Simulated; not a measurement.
Level of theory: DFT PBE, scalar-relativistic, plane waves, PAW. All cells share a 420 eV cutoff and Γ-centred k meshes spaced about 0.3 Å⁻¹ or finer (0.25 for metals, 2π included). Collinear spin where magnetic atoms keep a moment.

Relaxed structures of MnC6, with energies over the first row. Coordination counts C atoms around Mn (those within 1.25 times the shortest such distance or 1.15 times the sum of covalent radii, 1.27 where that leaves under three).

```
#      form         sites  V (Å³/atom)  coordination  ΔE (meV/atom)                             moments
1    P6/mmm   Mn 1a; C 6k          8.5         Mn 12              0  ferromagnetic moments up to 3.0 μB
2      R-3m  Mn 3a; C 18g          8.4         Mn 12              3  ferromagnetic moments up to 2.8 μB
3  P6_3/mmc  Mn 2c; C 12i          8.4         Mn 12              6  ferromagnetic moments up to 2.9 μB
```

A further structure, relaxed alike (ferromagnetic moments up to 3.0 μB):

```
CELL_PARAMETERS angstrom
4.34754 0.00000 0.00000
-2.17377 3.76508 0.00000
0.00000 0.00000 7.90610
ATOMIC_POSITIONS crystal
Mn 0.33333 0.66667 0.00000
Mn 0.66667 0.33333 0.00000
C 0.66708 0.00000 0.24369
C 0.66708 0.66708 0.24369
C 0.00000 0.66708 0.24369
C 0.33292 0.00000 0.24369
C 0.33292 0.33292 0.24369
C 0.00000 0.33292 0.24369
C 0.66708 0.00000 0.75631
C 0.66708 0.66708 0.75631
C 0.00000 0.66708 0.75631
C 0.33292 0.00000 0.75631
C 0.33292 0.33292 0.75631
C 0.00000 0.33292 0.75631
```

Question: Where does it fall in the ranking, and at what energy?

Answer: It is the lowest, 36 meV/atom below row 1, with space group P6/mmm (No. 191) and 9.2 Å³/atom. Counting C atoms around Mn, this cell and row 1 both have Mn 12. This cell and row 1 both hold C–C nets. Mn is surrounded by 12 C at 2.41 Å and 3 Mn at 2.51 Å; C has 3 C at 1.45 Å and 2 Mn at 2.41 Å.

Even the lowest cell shown lies +0.36 eV/atom against the elements' standard structures at this level. The k mesh leaves some 4 meV/atom of noise in the energy of each metallic cell. Weakly bound directions are ill-defined at this level, which has no dispersion term (P6/mmm at 9.2 Å³/atom), and this can change margins and order among such cells. Another magnetic order may lie lower. With atoms moved at random, row 2 came back. Row 1, row 3 and the further cell had no clear such test and can be saddle points. Some structure types and database cells were kept out of the candidates from the start, so a known form may be missing.

Time and hardware: 4 of the runs behind this (PBE cell relaxation; inputs of 7 to 14 atoms) took 91 s to 11 min of wall time each, on one thread of Intel Xeon Platinum 8375C (Ice Lake). Launch command: `dft run input.yaml --threads 1 --pin off --max-ram 2560MiB --backend cpu --events-out ev --progress --plain --runs-dir out`. The hosts were shared, and the program was a development build.
